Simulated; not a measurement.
# Bands of Pt

```yaml
crystal:
  lattice:
    - [2.62495, 0.00000, 0.00000]
    - [0.00000, 2.62495, 0.00000]
    - [0.00000, 0.00000, 2.62495]
  atoms:
    - { symbol: Pt, position: [0.00000, 0.00000, 0.00000] }
```

The structure comes from a relaxation in the same program, started in the sc type, and has space group Pm-3m. Whether it is a known phase or the ground state wasn't checked.

Spin–orbit coupling is left out, though it moves levels of the heavy atoms by tenths of an eV or more.

These are results of an electronic-structure code, DFT, r2SCAN, all-electron LAPW, scalar-relativistic, not measurements.

Numerical set-up: a Γ-centred 12×12×12 k mesh, Fermi–Dirac smearing of 0.08 eV, basis error target 0.25 meV/atom, no spin polarisation.

Points in fractions of the reciprocal vectors of this cell: Γ (0, 0, 0), X (0, 0.5, 0), M (0.5, 0.5, 0), R (0.5, 0.5, 0.5). The path joins them by straight lines in the order Γ–X–M–Γ–R–X–R–M; legs that retrace an earlier one aren't tabulated. Energies are in eV from the Fermi level.

Q: Metal or insulator at this level of theory?

A: No gap opens: metallic or semimetallic.

Q: Tabulate bands 21 to 26, counted from the lowest band of the run, along the path.

A: 
| k (1/Å) | point | band 21 | band 22 | band 23 | band 24 | band 25 | band 26 |
| --- | --- | --- | --- | --- | --- | --- | --- |
| 0.00 | Γ | -5.74 | -5.74 | 0.30 | 0.30 | 0.30 | 15.91 |
| 0.24 |  | -5.69 | -5.47 | 0.05 | 0.05 | 0.32 | 14.15 |
| 0.48 |  | -5.55 | -4.61 | -0.56 | -0.56 | 0.38 | 11.16 |
| 0.72 |  | -5.37 | -3.10 | -1.23 | -1.23 | 0.44 | 8.31 |
| 0.96 |  | -5.22 | -1.72 | -1.72 | -1.25 | 0.50 | 5.92 |
| 1.20 | X | -5.16 | -1.90 | -1.90 | -0.17 | 0.52 | 4.73 |
| 1.44 |  | -4.88 | -2.76 | -1.86 | 0.29 | 0.74 | 4.76 |
| 1.68 |  | -3.99 | -3.67 | -1.76 | -0.26 | 2.12 | 4.82 |
| 1.91 |  | -4.97 | -1.64 | -1.61 | -0.87 | 3.44 | 4.88 |
| 2.15 |  | -4.76 | -1.54 | -1.33 | 0.75 | 4.46 | 4.91 |
| 2.39 | M | -4.68 | -1.50 | -1.50 | 2.08 | 4.87 | 4.87 |
| 2.73 |  | -4.84 | -1.39 | -1.34 | 0.22 | 2.25 | 6.89 |
| 3.07 |  | -4.39 | -2.20 | -1.07 | -1.07 | -0.92 | 9.79 |
| 3.41 |  | -4.78 | -4.11 | -1.44 | -0.54 | -0.37 | 12.58 |
| 3.75 |  | -5.52 | -5.32 | -0.22 | 0.03 | 0.11 | 14.33 |
| 4.09 | Γ | -5.74 | -5.74 | 0.30 | 0.30 | 0.30 | 15.91 |
| 4.50 |  | -5.27 | -5.27 | -0.25 | -0.16 | -0.16 | 14.47 |
| 4.92 |  | -3.95 | -3.95 | -1.39 | -1.39 | -1.11 | 13.59 |
| 5.33 |  | -3.28 | -3.28 | -1.53 | -1.53 | 1.06 | 13.31 |
| 5.74 |  | -4.44 | -4.44 | 0.83 | 0.83 | 6.30 | 11.80 |
| 6.16 | R | -4.90 | -4.90 | 2.23 | 2.23 | 10.49 | 10.49 |
| 6.50 |  | -4.66 | -4.45 | 0.87 | 1.60 | 8.27 | 9.37 |
| 6.84 |  | -4.00 | -3.33 | -1.47 | -0.32 | 6.05 | 6.88 |
| 7.17 |  | -3.52 | -3.45 | -3.09 | -1.08 | 4.09 | 5.12 |
| 7.51 |  | -4.72 | -3.01 | -2.25 | 0.05 | 1.47 | 4.80 |
| 7.85 | X | -5.16 | -1.90 | -1.90 | -0.17 | 0.52 | 4.73 |
| 9.54 | R | -4.90 | -4.90 | 2.23 | 2.23 | 10.49 | 10.49 |
| 9.78 |  | -4.67 | -4.67 | 1.22 | 2.21 | 9.97 | 9.97 |
| 10.02 |  | -4.02 | -4.02 | -0.87 | 2.18 | 8.66 | 8.66 |
| 10.26 |  | -3.04 | -3.04 | -2.86 | 2.13 | 7.02 | 7.02 |
| 10.50 |  | -4.21 | -2.00 | -2.00 | 2.09 | 5.54 | 5.54 |
| 10.74 | M | -4.68 | -1.50 | -1.50 | 2.08 | 4.87 | 4.87 |

The run behind this took 25 s of wall time on one thread (processor not recorded). The command was `dft run input.yaml --threads 1 --pin off --max-ram 2048MiB --backend cpu --events-out ev --progress --plain --runs-dir out`. The program was a development build.
